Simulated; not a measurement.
An input:

```yaml
crystal:
  lattice:
    - [4.248797434, 0.0, 0.0]
    - [0.0, 4.248797434, 0.0]
    - [0.0, 0.0, 4.248797434]
  atoms:
    - { symbol: Eu, position: [0.0, 0.0, 0.0], spin: 6.837, spin_axis: [0, 0, 1] }
    - { symbol: Eu, position: [0.5, 0.5, 0.5], spin: -6.837, spin_axis: [0, 0, 1] }
hamiltonian:
  xc: pbesol
  pseudopotentials:
    kind: paw_fr
    paw:
      Eu: "pseudopotentials/Eu.paw"
basis:
  ecutwfc: 420
  fft_grid_basis: typed
kpoints:
  mp_grid: { grid: [8, 8, 8], shift: [0, 0, 0] }
magnetization:
  noncollinear: true
  spin_orbit: true
scf:
  occupations: { method: fermi_dirac, width: 0.05 }
```

and its output:

```
Warning: the record states the generating functional pbe (its physics header spells it `PBE`), which answers neither for hamiltonian.xc's functional nor for the pbesol family's — results may be inconsistent (PPs are generated against a specific XC)
band count auto-derived: 60, from the close of a first SCF at 42 (N_el = 34.0; filled up to band 34; 42 by the electrons, moments and atoms)
Engine: dft, x86_64-unknown-linux-gnu
Pseudopotentials: kind: paw_fr
Pseudopotential: Eu, paw_fr, valence charge 17, recommended cutoff 420 eV (normal) 
Functional definition: PBEsol
  exchange = pbesol_x
  correlation = pbesol_c
Crystal: 2 atoms, lattice volume = 76.700 Å³
Basis set: ecut = 420 eV, 1503 PW (Γ)
Bands: 42, of which v1, the nominal top of the filled ones, is band 34 counted from 1 (33 counted from 0)
Symmetry: 16 space group operations + 16 with time reversal
Magnetic group: BNS 128.410 (UNI 1070), of the structure as read, at distance tolerance 4.2e-5 Å
k-points: 75 of 512
Projection manifold: j_resolved (fully-relativistic pseudo-atomic orbitals)
Non-local potential: Eu, projectors of the file, l = 0: 3, l = 1: 4, l = 2: 4, l = 3: 6
PAW form: soft (Blöchl's): semilocal exchange-correlation on the pseudo side does not see the compensation charge
PAW frozen core: Eu, regenerated for the run's functional, and the local potential with it (the file was generated under x = pbe(κ = 0.804, μ = 0.2195149727645171), c = pbe(β = 0.06672455060314922))
PAW one-centre angular grid: Eu, 590 points (default); XC on 64 Gauss nodes
Initial density: superposition of atomic densities (chi_scale 0.1, normalization cell)
Starting moments: Σ|m| = 13.674 μB on 2 of 2 sites
Initial wavefunctions: pseudopotential atomic-orbital guess
Functional: x = pbesol(κ = 0.804, μ = 0.12345679012345678), c = pbesol(β = 0.046)
SCF iter   1: F=—  HF=-17343.163489 eV  |F-HF|=—  |Δ(HF+E_count)|=         —  Δρ=5.68e-1  dr2=4.50e0  dr2_m=5.68e1  ethr=3.10e-3  |M|=2.26e-15 ∫|m|=1.42e1 μB  |m|>n=0.0e0 m-floor=0.0e0 τ_xc=0.0e0 mc-row=0.0e0  β_m=1.00  ⟨swp⟩=7.6  Hψ=18933  notcnv=0
spin=Noncollinear: Kerker preconditioning applied to the charge; magnetization (m_x, m_y, m_z) channels mix plain (no charge-response kernel on spin).
SCF iter   2: F=—  HF=-17328.906834 eV  |F-HF|=—  |Δ(HF+E_count)|=    1.43e1  Δρ=6.85e-2  dr2=3.50e-1  dr2_m=8.25e-1  ethr=3.10e-3  |M|=5.57e-15 ∫|m|=1.40e1 μB  |m|>n=4.2e-3 m-floor=4.2e-3 τ_xc=2.0e-2 mc-row=4.2e-3  β_m=1.00  ⟨swp⟩=8.8  Hψ=14481  notcnv=0  defer=9
SCF iter   3: F=—  HF=-17336.399553 eV  |F-HF|=—  |Δ(HF+E_count)|=    7.49e0  Δρ=1.16e-2  dr2=7.74e-2  dr2_m=1.88e-2  ethr=1.03e-3  |M|=1.13e-15 ∫|m|=1.38e1 μB  |m|>n=2.0e-3 m-floor=2.0e-3 τ_xc=1.3e-2 mc-row=2.0e-3  β_m=0.30  ⟨swp⟩=5.2  Hψ=8207  notcnv=0  defer=31
SCF iter   4: F=—  HF=-17341.874033 eV  |F-HF|=—  |Δ(HF+E_count)|=    5.47e0  Δρ=1.32e-2  dr2=6.11e-3  dr2_m=3.06e-2  ethr=2.28e-4  |M|=1.86e-15 ∫|m|=1.37e1 μB  |m|>n=5.2e-4 m-floor=5.2e-4 τ_xc=9.1e-3 mc-row=5.2e-4  β_m=0.30  ⟨swp⟩=5.0  Hψ=7756  notcnv=0  defer=39
Mixer restart at iter 4: flushing history
...
SCF iter   3: F=-17346.897083 eV  HF=-17346.897083 eV  |F-HF|=2.62e-9  |Δ(HF+E_count)|=   1.79e-9  Δρ=2.75e-6  dr2=6.09e-9  dr2_m=1.37e-9  ethr=1.76e-11  |M|=2.66e-15 ∫|m|=1.37e1 μB  |m|>n=0.0e0 m-floor=0.0e0 τ_xc=6.5e-4 mc-row=0.0e0  ⟨swp⟩=1.0  Hψ=10566  notcnv=0
SCF 2 converged in 3 iterations: F = -17346.897083 eV  dr2 = 6.09e-9
SCF converged after 18 iterations (15 of them on 42 bands)
Magnetization: |M| = 0.0000 μB,  M = (-0.0000, -0.0000, +0.0000) μB
Absolute magnetization: 13.6621 μB (∫|m|, with the PAW one-centre terms)
  site 0: m = (-0.0000, +0.0000, +6.7697) μB, |m| = 6.7697 μB  (R = 1.52 Å)
  site 1: m = (+0.0000, -0.0000, -6.7697) μB, |m| = 6.7697 μB  (R = 1.52 Å)
Free energy (F): -17346.897083 eV
Harris-Foulkes:  -17346.897083 eV  (|F-HF|=2.62e-9)
Internal energy: -17346.857826 eV  (E = F + TS)
E sigma→0 (E₀):  -17346.877454 eV
Entropy (-TS):   -0.039257 eV (-19.629 meV/atom)
Fermi energy:    10.001817 eV
--- Per-component energies (eV) ---
  E_band       = -61.210726
  E_kinetic    = 704.524790
  E_local      = -4127.570011  (includes V_loc(G=0)·N_el)
  E_nonlocal   = 949.083865
  E_hartree    = 1631.747113
  E_xc         = -350.953566
  E_vxc        = -403.563137  (∫ρ·V_xc dr)
  E_paw        = -12590.407767  (= ΣΔE_a)
  E_vpaw       = -447.185925  (= ΣTr[D̂ρ^β])
  E_aug_tail   = -0.000000  (compensation charges beyond the density's cutoff)
  E_ewald      = -3564.458248
  E_core_change = 1.175999  (= ΣΔE_core)
  E_smearing   = -0.039257  (= −TS)
  E_closure    = 0.000000  (closes the sum)
  Σ components = -17346.897083   (vs F -17346.897083, Δ=0.00e0)
--- Band table (eV; the first three rows and the last of 75) ---
  k-point 0: bands = ["-31.4040", "-31.4040", "-28.3878", "-28.3878", "-12.4011", "-12.4011", "-11.6297", "-11.6297", "-9.0454", "-9.0454", "-8.0044", "-8.0044", "-7.2084", "-7.2084", "-6.8125", "-6.8125", "5.9243", "5.9243", "9.0856", "9.0856", "9.0936", "9.0936", "9.3047", "9.3047", "9.4179", "9.4179", "9.5327", "9.5327", "9.6464", "9.6464", "9.7150", "9.7150", "9.7809", "9.7809", "9.8497", "9.8497", "12.2961", "12.2961", "12.2986", "12.2986", "12.4494", "12.4494", "13.8002", "13.8002", "13.9367", "13.9367", "13.9870", "13.9870", "14.0905", "14.0905", "14.1874", "14.1874", "14.2220", "14.2220", "14.3353", "14.3353", "14.3971", "14.3971", "14.4129", "14.4129"]
  k-point 1: bands = ["-31.4034", "-31.4034", "-28.3872", "-28.3872", "-12.3984", "-12.3984", "-11.6406", "-11.6406", "-9.0402", "-9.0402", "-8.0033", "-8.0033", "-7.2407", "-7.2407", "-6.8161", "-6.8161", "6.1309", "6.1309", "9.1601", "9.1601", "9.2136", "9.2136", "9.3004", "9.3004", "9.4380", "9.4380", "9.5392", "9.5392", "9.6431", "9.6431", "9.7215", "9.7215", "9.7860", "9.7860", "9.8437", "9.8437", "12.2211", "12.2211", "12.2884", "12.2884", "12.4613", "12.4613", "13.7027", "13.7027", "13.7918", "13.7918", "13.8192", "13.8192", "14.0465", "14.0465", "14.1867", "14.1867", "14.1922", "14.1922", "14.2011", "14.2011", "14.4699", "14.4699", "14.5506", "14.5506"]
  k-point 2: bands = ["-31.4020", "-31.4020", "-28.3860", "-28.3860", "-12.3916", "-12.3916", "-11.6673", "-11.6673", "-9.0275", "-9.0275", "-7.9985", "-7.9985", "-7.3200", "-7.3200", "-6.8250", "-6.8250", "6.7145", "6.7145", "9.2805", "9.2805", "9.2905", "9.2905", "9.4207", "9.4207", "9.5563", "9.5563", "9.5572", "9.5572", "9.6263", "9.6263", "9.7384", "9.7384", "9.8290", "9.8290", "9.8421", "9.8421", "12.0693", "12.0693", "12.1662", "12.1662", "12.6553", "12.6553", "12.9131", "12.9131", "13.4117", "13.4117", "13.6017", "13.6017", "13.7948", "13.7948", "14.1830", "14.1830", "14.1977", "14.1977", "14.2007", "14.2007", "14.4908", "14.4908", "14.6222", "14.6222"]
  k-point 74: bands = ["-31.3931", "-31.3931", "-28.3746", "-28.3746", "-12.4358", "-12.4358", "-11.7212", "-11.7212", "-9.1238", "-9.1238", "-8.0543", "-8.0543", "-7.4283", "-7.4283", "-6.9926", "-6.9926", "9.3046", "9.3046", "9.4061", "9.4061", "9.5501", "9.5501", "9.6114", "9.6114", "9.7379", "9.7379", "9.7825", "9.7825", "9.8443", "9.8443", "10.2798", "10.2798", "10.3325", "10.3325", "10.5748", "10.5748", "10.6681", "10.6681", "10.7251", "10.7251", "10.7719", "10.7719", "13.4773", "13.4773", "13.8911", "13.8911", "14.1645", "14.1645", "14.2113", "14.2113", "14.2610", "14.2610", "14.3339", "14.3339", "14.3888", "14.3888", "14.6919", "14.6919", "14.7069", "14.7069"]
```

The f occupation was not exhaustively searched.

Time and hardware: the run behind this (2 atoms in its input) took 32 s of wall time on 4 threads (processor not recorded). The program was a development build.
